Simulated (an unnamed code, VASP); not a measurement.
# Cross-check of Al47N47O (V_Al-O_N) between VASP and the unnamed code, part 2 of 2

One calculation is typed for both programs; each brings its own data sets. How far apart do they land? Of the first pair: The structure shown is the start of the unnamed-code relaxation below; VASP solves that cell, so the two are compared at the walk's first step.

VASP 6.6.1 and the unnamed code.

So far. Step 3 (VASP: single point, PBE, start cell, pair 1): The run ends at a pressure of 1.26 GPa, with forces up to 3.0 eV/Å.

## Step 6: VASP: single point, PBE, relaxed atoms in a fixed cell, pair 2

Level of this step: PBE, spin-polarised from a ferromagnetic start; plane waves and PAW (Al, N, O) (VASP).

The same cell, functional, mesh and smearing now go to VASP, with its own data sets.

Input file INCAR:

```
SYSTEM = Al47N47O
PREC = Accurate
ENCUT = 520
EDIFF = 1E-06
NELM = 200
ISMEAR = -1
SIGMA = 0.01
LREAL = Auto
ALGO = Normal
GGA = PE
NELECT = 383
NBANDS = 264
ISPIN = 2
MAGMOM = -0 -0 0 0 0 0 -0 -0 0 0 -0 0 -0 0 0 -0 0 -0 0 0 0 0 -0 0 -0 0 -0 0 0 0 -0 0 -0 0 -0 0 -0 0 0 -0 -0 0 -0 -0 0 -0 0 0 0 0 0.02 0.01 0 0 0 0 0 0 0 0.01 0 0 0 0 0 -0 0 0 0 0 0 0.01 0 0.01 0.02 0 0.01 0 0 0 0 0 0 0 0 0.01 0.21 0.21 0 0.14 -0 0.01 0.01 0.01 0
LORBIT = 11
LWAVE = .FALSE.
LCHARG = .FALSE.
ISIF = 2
NUPDOWN = 1
LASPH = .TRUE.
GGA_COMPAT = .FALSE.
NCORE = 2
```

Input file POSCAR:

```
Al47N47O
1.0
    9.3906786397      5.4217108405      0.0000000000
   -9.3906786394      5.4217108400      0.0000000000
    0.0000000000      0.0000000000     10.0359608200
Al N O
47 47 1
Direct
    0.9989772936      0.1653547258      0.2494253550
    0.1656981460      0.9986233044      0.2494966424
    0.3334290108      0.3322794638      0.2485614202
[... 5 atom lines left out ...]
    0.3343624079      0.3338162498      0.7478294744
[... 3 atom lines left out ...]
    0.9997146262      0.6662215747      0.2487318064
[... 2 atom lines left out ...]
    0.9987150642      0.8323423322      0.4986022821
[... 1 atom line left out ...]
    0.3320005112      0.4992389832      0.4978187414
    0.9995726462      0.6662215747      0.7482952063
[... 6 atom lines left out ...]
    0.6673711217      0.0001636856      0.2485614202
[... 1 atom line left out ...]
    0.5013943367      0.3342398800      0.4990117602
[... 1 atom line left out ...]
    0.8333760314      0.9982032695      0.4990117602
[... 1 atom line left out ...]
    0.6667677328      0.9986268997      0.7478294744
[... 4 atom lines left out ...]
    0.5002428485      0.6662215747      0.2463495373
    0.6668785492      0.5005163975      0.2497715872
    0.8325837264      0.8319267520      0.2497715872
    0.4989831027      0.8332041663      0.4978187414
    0.8325943067      0.5001008172      0.4986022821
    0.5018016756      0.6662215747      0.7499615996
    0.6670881885      0.5007599804      0.7469541372
    0.8325497828      0.8316831690      0.7469541372
[... 6 atom lines left out ...]
    0.0007524315      0.1682848688      0.4399469866
    0.1692381449      0.0007840702      0.4399980106
    0.3339921428      0.3347004666      0.4393645014
[... 6 atom lines left out ...]
    0.0007920757      0.8323671368      0.1880214890
[... 1 atom line left out ...]
    0.3327050598      0.4988259476      0.1904487108
    0.0008387346      0.6662215747      0.4394186093
    0.1656105204      0.4993143672      0.4399068092
    0.3325177279      0.8331287822      0.4399068092
    0.0013456436      0.8333533344      0.6897501628
[... 1 atom line left out ...]
    0.3343193652      0.5010387626      0.6873830766
[... 3 atom lines left out ...]
    0.4986129760      0.3320582656      0.1879887828
[... 1 atom line left out ...]
    0.8327762852      0.0003848839      0.1879887828
[... 1 atom line left out ...]
    0.6655132509      0.9977426829      0.4393645014
[... 1 atom line left out ...]
    0.4995317375      0.3318569326      0.6899301499
[... 1 atom line left out ...]
    0.8338963796      0.0005862168      0.6899301499
[... 3 atom lines left out ...]
    0.5001006870      0.8336172019      0.1904487108
    0.6653735018      0.6662215747      0.1878795870
    0.8346465136      0.5000760126      0.1880214890
    0.6668028789      0.4819887586      0.4327663234
    0.8510356950      0.8504543908      0.4327663234
    0.4995021773      0.8314043868      0.6873830766
    0.6665415685      0.6662215747      0.7134413198
    0.8342138839      0.4990898151      0.6897501628
    0.4967833024      0.6662215747      0.9422010426
    0.6668575476      0.4968077615      0.9407149771
    0.8362713608      0.8356353880      0.9407149771
    0.4751386315      0.6662215747      0.4287357617
```

Input file KPOINTS:

```
Automatic mesh
0
Gamma
1 1 1
0 0 0
```

Potentials, in the order of the species: Al, N and O (PBE family, release 64).

Run with:

```bash
mpirun -np 8 vasp_gam
```

Log:

```text
[... set-up lines as in an earlier step ...]
 entering main loop
       N       E                     dE             d eps       ncg     rms          rms(c)
DAV:   1     0.271513770177E+04    0.27151E+04   -0.20300E+05  1064   0.139E+03
DAV:   2    -0.512211425020E+03   -0.32273E+04   -0.30351E+04  1376   0.314E+02
DAV:   3    -0.802247746326E+03   -0.29004E+03   -0.28718E+03  1280   0.971E+01
DAV:   4    -0.808310670711E+03   -0.60629E+01   -0.60407E+01  1280   0.154E+01
DAV:   5    -0.808433862613E+03   -0.12319E+00   -0.12307E+00  1272   0.219E+00BRMIX: very serious problems
 the old and the new charge density differ
 old charge density:   382.00000 new  382.99999
    0.591E+01
DAV:   6    -0.696319937096E+03    0.11211E+03   -0.45966E+02  1216   0.343E+01    0.216E+01
DAV:   7    -0.696448641939E+03   -0.12870E+00   -0.19596E+01  1232   0.818E+00    0.152E+01
DAV:   8    -0.696153661599E+03    0.29498E+00   -0.23974E+00  1312   0.405E+00    0.879E+00
DAV:   9    -0.697406886842E+03   -0.12532E+01   -0.13604E+01  1312   0.377E+00    0.879E+00
[...]
DAV:  21    -0.696251119009E+03    0.47603E-04   -0.13594E-04  1200   0.307E-02    0.453E-02
DAV:  22    -0.696251124780E+03   -0.57703E-05   -0.43962E-05  1144   0.114E-02    0.208E-02
DAV:  23    -0.696251124618E+03    0.16110E-06   -0.39787E-06  1096   0.407E-03
   1 F= -.69625112E+03 E0= -.69624439E+03  d E =-.134779E-01  mag=     1.0000
```

OUTCAR, selected parts (step 6):

```text
  FREE ENERGIE OF THE ION-ELECTRON SYSTEM (eV)
  ---------------------------------------------------
  free  energy   TOTEN  =      -696.2511246185 eV

  energy  without entropy=     -696.2376466784  energy(sigma->0) =     -696.24438565

 magnetization (x)
# of ion       s       p       d       tot
------------------------------------------
    1       -0.000  -0.000   0.000  -0.000
    2       -0.000  -0.000   0.000  -0.000
    3       -0.000  -0.000   0.000  -0.000
    4       -0.000   0.001   0.000   0.001
    5       -0.000   0.000   0.000   0.000
    6       -0.000   0.001   0.000   0.001
    7       -0.000  -0.000   0.000  -0.000
    8       -0.000   0.000   0.000   0.000
    9        0.000   0.000   0.000   0.000
   10        0.000   0.000   0.000   0.000
   11       -0.000   0.000   0.000  -0.000
   12        0.000   0.000   0.000   0.000
   13       -0.000  -0.000   0.000  -0.000
[...]
--------------------------------------------------
tot          0.017   0.639   0.000   0.656
```

The run ends at a pressure of 1.60 GPa, with forces up to 0.010 eV/Å.

## Step 7: Side by side

What differs besides the data sets and the points named for the pairs above, as far as they apply: site moments are counted in spheres of each program's own size. Total energies have different zeros and are not compared.

The two programs side by side:

```csv
quantity,unnamed code,VASP,difference
"total moment, fixed by the input (μB)",1.00,1.00,0.00
moment on N87 (μB),0.21,0.20,0.00
moment on N88 (μB),0.21,0.20,+0.01
moment on N90 (μB),0.14,0.14,0.00
```

The largest component of a force difference here is 9 meV/Å. VASP's last cycles still show a density residual of 2e-03, so its state may not be settled. The cell carries a charge of -1 e against a uniform background, so its pressure also hangs on how the neutralising background is counted, and in a defect's cell a gap may be the spacing between its levels.

## Step 8: What came out

```json
{
  "r.m.s. force difference (single point, PBE, start cell, pair 1)": "0.43 % of the r.m.s. force",
  "difference in moment on N88 (single point, PBE, relaxed atoms in a fixed cell, pair 2)": "0.0050 μB"
}
```

What this shows: The r.m.s. force difference is 0.43 % of the r.m.s. force (single point, PBE, start cell, pair 1), within the 3 % picked in this series as the mark of a large difference. How closely two codes agree says nothing of how well the functional describes the real material.

[Lines on the potential files, build, host, timing and source positions are cut from VASP's logs without a mark.]

[Logs are printed without paths, hosts, clocks, repeated set-up lines and the standing remarks that a program may print on its own settings, such as how far it seeks lower states.]

[Hosts, paths, dates, database ids (printed as entryN), source tags and the programs' standing remarks are cut or masked in the printed files.]

[VASP runs that did not converge can be left out without a line of their own.]
